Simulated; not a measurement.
Energy, volume and coordination in Si2Br

Theory: DFT PBE, scalar-relativistic, plane waves, PAW. Settings: cutoff 420 eV, Γ-centred meshes spaced at most about 0.3 Å⁻¹, and about 0.25 Å⁻¹ or finer for metals (2π included), Gaussian smearing. No spin polarisation.

These are static total energies at zero pressure. Rows are sorted by volume; energies count from the lowest form computed. Coordination counts Br atoms around Si (those within 1.25 times the shortest such distance or 1.15 times the sum of covalent radii; a plus sign parts nearer from farther groups; the shortest distance is added where it is long for a bond; a slash parts the counts of unlike sites). The table shows 6 of 9 forms computed.

| row | form | source | atoms | coordination | V (Å³/atom) | gap on mesh (eV) | ΔE (meV/atom) |
| --- | --- | --- | --- | --- | --- | --- | --- |
| 1 | Fd-3m | invented | 6 | Si 6 from 3.2 Å | 19.4 | 0 | ? |
| 2 | P4/mmm | invented | 3 | Si 4 from 3.1 Å | 21.6 | 0 | 452 |
| 3 | P4_2/mmc | invented | 6 | Si 2 from 2.7 Å | 21.8 | 0 | 825 |
| 4 | AlB2 type, P6/mmm | invented | 3 | Si 6 from 3.4 Å | 22.8 | 0 | 369 |
| 5 | R-3m | invented | 3 | Si 1 | 25.4 | 0 | 78 |
| 6 | P2_1/m | invented | 6 | Si 1/1+2+4 from 3.8 Å | 32.9 | 0 | 0 |

The cell of row 1:

```
CELL_PARAMETERS angstrom
0.00000 3.87289 3.87289
3.87289 0.00000 3.87289
3.87289 3.87289 0.00000
ATOMIC_POSITIONS crystal
Si 0.12500 0.12500 0.62500
Si 0.12500 0.62500 0.12500
Si 0.12500 0.12500 0.12500
Si 0.62500 0.12500 0.12500
Br 0.75000 0.75000 0.75000
Br 0.50000 0.50000 0.50000
```

Task: Estimate the missing energy, and say where the row ranks.

Result: 0.72 eV/atom, which puts it above row 2 and below row 3. Counting Br atoms around Si, row 1 has Si 6 from 3.2 Å and the lowest form (row 6) has Si 1/1+2+4 from 3.8 Å. The lowest form (row 6) holds Si–Si nets (shortest 2.26 Å); in row 1 the shortest Si–Si distance is 2.74 Å, near bonding range too.

An observed structure of this formula, if there is one, may be missing.

No dispersion correction is applied, so the spacing and binding between layers, chains or molecules are poorly described (P2_1/m, P6/mmm), and this can change margins and order among such cells. In R-3m, P6/mmm, P4/mmm an odd number of electrons in the primitive cell allows no gap without spin; a larger cell or a magnetic state could open one. Cells relaxed within their symmetry can be saddle points. Some candidate types were left out of the draw beforehand, so a known form may be missing.

Dense packing is unfavourable here: the Laves-like Fd-3m arrangement is the most compact, yet lies 0.72 eV/atom above the most open form. Volume alone doesn't set the order, since P4_2/mmc is less dense but higher still.

The main reason is probably directional covalency. Silicon favours a few strong, localised bonds, and bromine normally completes its shell with a single one. Fd-3m instead surrounds silicon with six distant bromines and stretches the Si–Si contacts to 2.74 Å, too long for full two-electron bonds. P2_1/m keeps a silicon net and attaches bromine closely to only some of the silicon atoms, leaving the others without a normal Si–Br bond. Its shortest Si–Si distance, 2.26 Å, is slightly short for a single bond and suggests some π bonding between undersaturated atoms. The zero gap fits such incomplete saturation, though it doesn't prove it.

The ranking favours a silicon-network subbromide over intermetallic-like packing, but doesn't show that Si2Br would resist disproportionation into silicon and a bromine-richer bromide.
